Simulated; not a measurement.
Notes on EuZnPbF

```
Pb Eu Zn F
1.0
     4.54085   -0.13524   -0.01578
    -0.13524    4.44834   -0.15101
    -0.03454   -0.33045    9.85852
Pb Eu Zn F
2 2 2 2
Cartesian
  -0.0476 2.2398 3.2220
  2.1297 3.7269 6.2600
  2.4245 0.0323 1.2925
  -0.0375 1.8940 8.1997
  4.2908 -0.2652 5.0220
  2.1103 1.9684 4.5727
  1.7101 2.0913 0.1047
  4.2403 -0.4332 9.8330
```

The numbers come from plane-wave PAW DFT: r2SCAN, collinear spin, 500 eV, 4×4×2 Γ-centred k points, methfessel-paxton occupations (width 0.0209 eV). Nothing was relaxed.

Magnetic state (reached from a saved solution, and it need not be the lowest): Eu3 up, Eu4 down.

(1) What does the stress say?

(2) What do density and ELF say about some of the short contacts?

(3) Which atom feels the largest force, and which way?

(4) Is there a gap?

Origin: a cell with some sites substituted, so it need not be a known compound. Caveats: semilocal functionals often miss the gap of such magnets; the k mesh is coarse if the cell is a metal; atoms or cell far from equilibrium; f shells without a U or exact exchange are poorly placed.

Answers

(1) The pressure is -0.8 GPa (compression positive), so with the atoms held at these fractions the cell would first shrink; the forces are large, so a full relaxation may end otherwise. The principal stresses -4.9, 0.0, 2.3 GPa differ, so its shape would change too.

(2) Eu–F at 2.28 Å: least valence density 0.42 e/Å³ and ELF 0.11 there. Pb–Zn at 2.44 Å: least valence density 0.47 e/Å³ and ELF 0.33 there. F–F at 2.86 Å: least valence density 0.06 e/Å³ and ELF 0.02 there. These are pseudo-fields; inside the PAW spheres they differ from the all-electron ones.

(3) The largest is on Pb2: 3.16 eV/Å, components (-1.18, 1.65, 2.43). It makes 155° with the line to a nearest neighbour, Zn6 at 2.44 Å, pointing away from it.

(4) It is a metal, with about 5.8 states/eV a cell as the mean within 0.25 eV of the Fermi level, mostly Eu f (56 %) and Pb p (29 %).

Time and hardware: the run behind this (8 atoms in its input) took 3.5 min of wall time on one thread (processor not recorded). Command: `dft run input.yaml --threads 1 --pin off --max-ram 2560MiB --backend cpu --events-out ev --progress --plain --runs-dir out`. The program was a development build.
